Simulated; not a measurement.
## LaAs: pressure and energy above given cell against volume ratio

Results calculated with an electronic-structure code, not measured. Plane-wave density functional theory, PAW datasets, Gaussian smearing 0.05 eV: equation of state, the given cell scaled in volume with shape and atoms relaxed at each volume.

The cell before it is scaled or strained (space group F-43m, No. 216):
```
LaAs
1.0
      0.0000     3.4042     3.4042
      3.4042     0.0000     3.4042
      3.4042     3.4042     0.0000
La As
1 1
Direct
  0.00000 0.00000 0.00000
  0.25000 0.25000 0.25000
```

Settings of every row: paw set soft_2; functional PBE; spin treatment none; moment partition spheres; spin axis none; wave cutoff 420 eV; k mesh 10x10x10; symmetry use detected.

Atom hubbard u: 0 on all atoms.

Limits: the cell comes from a prototype or a list of computed structures and needn't be the stable phase.

| row | volume ratio | V (Å³/atom) | pressure (GPa) | energy above given cell (meV per atom) |
| --- | --- | --- | --- | --- |
| 1 | 0.945 | 37.279 | 2.633 | 17.04 |
| 2 | 0.96 | 37.871 | 1.844 | 8.79 |
| 3 | 0.98 | 38.66 | 0.878 | 2.13 |
| 4 | 1 | 39.449 | 0.001 | 0 |
| 5 | 1.02 | 40.238 | ? | ? |
| 6 | 1.04 | 41.027 | -1.516 | 7.7 |
| 7 | 1.07 | 42.21 | -2.474 | 22.53 |
| 8 | 1.1 | 43.393 | -3.301 | 43.94 |

Question: what pressure and energy above given cell should row 5 give?

Worked fit of pressure. Take u = (V_r/V)^(2/3) − 1 with V_r = 39.449 Å³ an atom, which is twice the finite (Eulerian) strain; such expansions in the strain, on which the Birch-Murnaghan equation of state is built, carry the rest volume and the bulk modulus. The shown rows have u = 0.03844, 0.02759, 0.01356, 0, -0.02581, -0.0441, -0.06155. Least squares give pressure = 0.0012 + 62.6 × u + 149.85 × u² + 72.1 × u³ GPa; a parabola predicts inner rows, each left out in turn, worse (root mean square 0.0026 against 0.0003 GPa). All shown rows lie on it to the printed digit. The pressure vanishes at u = -0.0000, or V = 39.45 Å³ an atom, and there the bulk modulus with shape and atoms relaxed is B = −V dP/dV = (2/3)(1 + u) dP/du = 41.7 GPa. The withheld row has u = -0.01312, so the fit gives 0.0012 + 62.6 × (-0.01312) + 149.85 × (-0.01312)² + 72.1 × (-0.01312)³ = -0.794 GPa.

The calculation gave -0.794 GPa. The fit meets it to the printed digit.

Worked fit of energy above given cell. Take u = (V_r/V)^(2/3) − 1 with V_r = 39.449 Å³ an atom, which is twice the finite (Eulerian) strain; such expansions in the strain, on which the Birch-Murnaghan equation of state is built, carry the rest volume and the bulk modulus. The shown rows have u = 0.03844, 0.02759, 0.01356, 0, -0.02581, -0.0441, -0.06155. Least squares give energy above given cell = 0.001 + 0.35 × u + 11554.1 × u² − 816 × u³ meV per atom; a parabola predicts inner rows, each left out in turn, worse (root mean square 0.03 against 0.0048 meV per atom). All shown rows lie on it to the printed digit. Its lowest point lies at u = -0.0000, or V = 39.45 Å³ an atom, and the curvature there gives the bulk modulus with shape and atoms relaxed, B = (4/9)(1 + u)² E″(u)/V = 41.7 GPa. The withheld row has u = -0.01312, so the fit gives 0.001 + 0.35 × (-0.01312) + 11554.1 × (-0.01312)² − 816 × (-0.01312)³ = 1.99 meV per atom.

The calculation gave 1.99 meV per atom. The fit meets it to the printed digit.

Timing: 8 of the runs behind this (PBE single point; inputs of 2 atoms) took 2.7 to 20 s of wall time each (median 3 s), on 2 threads of Arm Neoverse V2. Launch command: `dft run input.yaml --threads 2 --pin off --max-ram 2662MiB --backend cpu --events-out ev --progress --plain --runs-dir out`. The hosts were shared, so the times are rough. The program was a development build.
